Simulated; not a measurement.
N started on a Te site in zincblende CdTe, 64 atoms, charge −1

Theory: DFT, PBEsol, PAW, plane waves.

Command:

```sh
dft run in.yaml --threads 8 --pin off --max-ram 118750MiB --runs-dir r --events-out ev --progress --plain --backend cuda --devices 0,
```

The input less its lattice and atoms:

```yaml
crystal:
  symmetry: { detect: false }
kpoints:
  mp_grid: { grid: [1, 1, 1], shift: [0.25, 0.25, 0.25] }
hamiltonian:
  xc: pbesol
total_charge: -1
scf:
  occupations: { method: fermi_dirac, width: 0.01 }
relax:
  f_tol: 0.03
  max_steps: 80
  escape_saddle: false
  adjacent_minimum: "off"
output:
  forces: true
  eigenvalues: true
  populations: true
  charged_corrections: { epsilon: 10.2 }
```

Start:

```
Cd Te N
1.0
    12.97855    0.00000    0.00000
     0.00000   12.97855    0.00000
     0.00000    0.00000   12.97855
Cd Te N
32 31 1
Direct
  0.99891 0.00092 0.00001
  0.99774 0.99890 0.50191
  0.00374 0.50150 0.00100
  0.99803 0.50000 0.50221
  0.49827 0.99985 0.00013
  0.49869 0.99983 0.50031
  0.49952 0.49904 0.99938
  0.49859 0.49849 0.50109
  0.25193 0.25363 0.00006
  0.25048 0.25007 0.49952
  0.24849 0.75102 0.99960
  0.24893 0.75047 0.49610
  0.74926 0.24945 0.99994
  0.74876 0.24846 0.50002
  0.74657 0.74993 0.00114
  0.74950 0.74952 0.49861
  0.25084 0.00144 0.25035
  0.25222 0.99938 0.75446
  0.25047 0.49815 0.25011
  0.25231 0.50089 0.75105
  0.74981 0.99879 0.25141
  0.74543 0.99836 0.74952
  0.74905 0.49637 0.24960
  0.74897 0.49988 0.74842
  0.00095 0.25271 0.24963
  0.99978 0.25021 0.74995
  0.99990 0.75056 0.24852
  0.00406 0.75190 0.75019
  0.49911 0.25087 0.25218
  0.50010 0.25102 0.74944
  0.49921 0.75128 0.24729
  0.50172 0.75028 0.74881
  0.12391 0.12577 0.12662
  0.12704 0.12822 0.62215
  0.12421 0.62727 0.12450
  0.12577 0.62709 0.62584
  0.62734 0.12739 0.12703
  0.62612 0.12478 0.62289
  0.62632 0.62770 0.12192
  0.37420 0.37517 0.12615
  0.37322 0.37683 0.62467
  0.37577 0.87381 0.12339
  0.37444 0.87336 0.62346
  0.87605 0.37370 0.12360
  0.87529 0.37692 0.62278
  0.87504 0.87299 0.12191
  0.87622 0.87637 0.62397
  0.37610 0.12301 0.37532
  0.37417 0.12752 0.87605
  0.37481 0.62317 0.37369
  0.37377 0.62433 0.87294
  0.87589 0.12397 0.37455
  0.87627 0.12409 0.87443
  0.87752 0.62528 0.37440
  0.87419 0.62628 0.87599
  0.12643 0.37508 0.37606
  0.12453 0.37510 0.87290
  0.12631 0.87458 0.37600
  0.12351 0.87612 0.87471
  0.62521 0.37384 0.37534
  0.62766 0.37358 0.87469
  0.62425 0.87423 0.37448
  0.62659 0.87729 0.87580
  0.62561 0.62478 0.62535
```

Steps:

| step | energy less the first (eV) | largest force component (eV/Å) |
| --- | --- | --- |
| start | 0.000 | 1.262 |
| 1 | -1.605 | 0.997 |
| 2 | -2.819 | 0.729 |
| 3 | -3.552 | 0.154 |
| 4 | -3.667 | 0.081 |
| 5 | -3.688 | 0.023 |

A structure on the way, about -2.82 eV from the start:

```xyz
64
Lattice="12.9786 0.0000 0.0000 0.0000 12.9786 0.0000 0.0000 0.0000 12.9786" Properties=species:S:1:pos:R:3 pbc="T T T"
Cd   12.9705    0.0159    0.0071
Cd   12.9674   12.9735    6.5133
Cd    0.0161    6.5144   12.9705
Cd   12.9663    6.5010    6.5057
Cd    6.4927    0.0118    0.0030
Cd    6.4818   12.9565    6.4965
Cd    6.4893    6.4821   12.9574
Cd    6.7043    6.7039    6.7186
Cd    3.2473    3.2779    0.0038
Cd    3.2671    3.2548    6.4866
Cd    3.2442    9.7359   12.9588
Cd    3.2551    9.7321    6.4550
Cd    9.7337    3.2414   12.9682
Cd    9.7418    3.2430    6.4821
Cd    9.7188    9.7373   12.9626
Cd    9.5151    9.5050    6.7050
Cd    3.2520    0.0064    3.2433
Cd    3.2728   12.9753    9.7503
Cd    3.2485    6.4911    3.2524
Cd    3.2643    6.4999    9.7415
Cd    9.7343   12.9568    3.2611
Cd    9.7139   12.9613    9.7275
Cd    9.7362    6.4679    3.2482
Cd    9.5034    6.7309    9.4964
Cd    0.0066    3.2713    3.2525
Cd   12.9687    3.2531    9.7160
Cd   12.9713    9.7436    3.2456
Cd    0.0076    9.7485    9.7392
Cd    6.4927    3.2576    3.2704
Cd    6.4935    3.2682    9.7272
Cd    6.4840    9.7386    3.2355
Cd    6.7396    9.5104    9.4975
Te    1.6204    1.6343    1.6238
Te    1.6382    1.6272    8.1036
Te    1.6274    8.1240    1.6238
Te    1.6318    8.1222    8.1099
Te    8.1184    1.6295    1.6376
Te    8.1054    1.6193    8.0971
Te    8.1114    8.1078    1.6097
Te    4.8692    4.8689    1.6320
Te    4.8800    4.8957    8.0959
Te    4.8593   11.3558    1.6061
Te    4.8781   11.3180    8.1174
Te   11.3662    4.8623    1.6002
Te   11.3254    4.8908    8.1128
Te   11.3491   11.3484    1.6049
Te   11.3290   11.3298    8.0964
Te    4.8710    1.6132    4.8667
Te    4.8668    1.6441   11.3641
Te    4.8953    8.0879    4.8749
Te    4.8909    8.1300   11.3262
Te   11.3662    1.6147    4.8570
Te   11.3529    1.6145   11.3391
Te   11.3411    8.1183    4.8739
Te   11.3323    8.1066   11.3306
Te    1.6279    4.8735    4.8777
Te    1.6155    4.8696   11.3400
Te    1.6166   11.3647    4.8612
Te    1.6159   11.3731   11.3603
Te    8.0985    4.8846    4.8965
Te    8.1375    4.8837   11.3269
Te    8.1127   11.3229    4.8843
Te    8.0880   11.3443   11.3388
N     8.1185    8.1110    8.1167
```

End:

```
Cd Te N
1.0
    12.97855    0.00000    0.00000
     0.00000   12.97855    0.00000
     0.00000    0.00000   12.97855
Cd Te N
32 31 1
Direct
  0.99995 0.00019 0.99977
  0.99680 0.99696 0.50177
  0.99712 0.50211 0.99654
  0.99700 0.50116 0.50027
  0.50204 0.99712 0.99664
  0.50099 0.99704 0.50066
  0.50086 0.50084 0.99647
  0.52768 0.52768 0.52760
  0.25083 0.25109 0.00029
  0.25434 0.25418 0.50241
  0.25332 0.74869 0.99599
  0.25326 0.74992 0.50039
  0.74835 0.25376 0.99631
  0.75037 0.25325 0.50079
  0.74898 0.74989 0.99566
  0.72223 0.72214 0.52745
  0.25106 0.00031 0.25053
  0.25377 0.99672 0.74820
  0.25397 0.50290 0.25382
  0.25312 0.50119 0.75011
  0.74860 0.99659 0.25324
  0.74968 0.99621 0.74908
  0.74990 0.50078 0.25285
  0.72221 0.52785 0.72198
  0.00031 0.25115 0.25056
  0.99656 0.25360 0.74807
  0.99664 0.74882 0.25334
  0.99597 0.74929 0.74948
  0.50263 0.25432 0.25379
  0.50063 0.25320 0.74971
  0.50095 0.75049 0.25273
  0.52790 0.72245 0.72173
  0.12498 0.12509 0.12491
  0.12503 0.12498 0.62455
  0.12484 0.62522 0.12466
  0.12487 0.62516 0.62475
  0.62497 0.12504 0.12483
  0.62508 0.12506 0.62478
  0.62495 0.62508 0.12453
  0.37634 0.37666 0.12483
  0.38283 0.38336 0.62218
  0.37575 0.87392 0.12454
  0.38258 0.86722 0.62792
  0.87395 0.37604 0.12467
  0.86748 0.38307 0.62805
  0.87337 0.87339 0.12364
  0.86696 0.86672 0.62033
  0.37647 0.12498 0.37608
  0.37570 0.12538 0.87382
  0.38331 0.62231 0.38249
  0.38278 0.62874 0.86698
  0.87396 0.12522 0.37545
  0.87338 0.12429 0.87316
  0.86715 0.62853 0.38215
  0.86652 0.62055 0.86687
  0.12513 0.37637 0.37617
  0.12511 0.37577 0.87349
  0.12524 0.87408 0.37566
  0.12389 0.87381 0.87290
  0.62238 0.38289 0.38297
  0.62841 0.38260 0.86674
  0.62849 0.86738 0.38245
  0.62031 0.86721 0.86623
  0.62480 0.62478 0.62449
```

The calculation finished and met its thresholds.

Time: 16 s of wall time on one NVIDIA GB300 with 8 processor threads, on a host shared with other runs; peak host memory 2.5 GiB.

(1) How much energy did the relaxation gain, and which atom moved most?

The one k point has no symmetry partners, which can distort the end along one axis.

Answers

(1) 3.69 eV in 5 steps, from a start with small random displacements; atom 8 (Cd) moved 0.64 Å, the median atom 0.06 Å (drift of the whole cell removed).
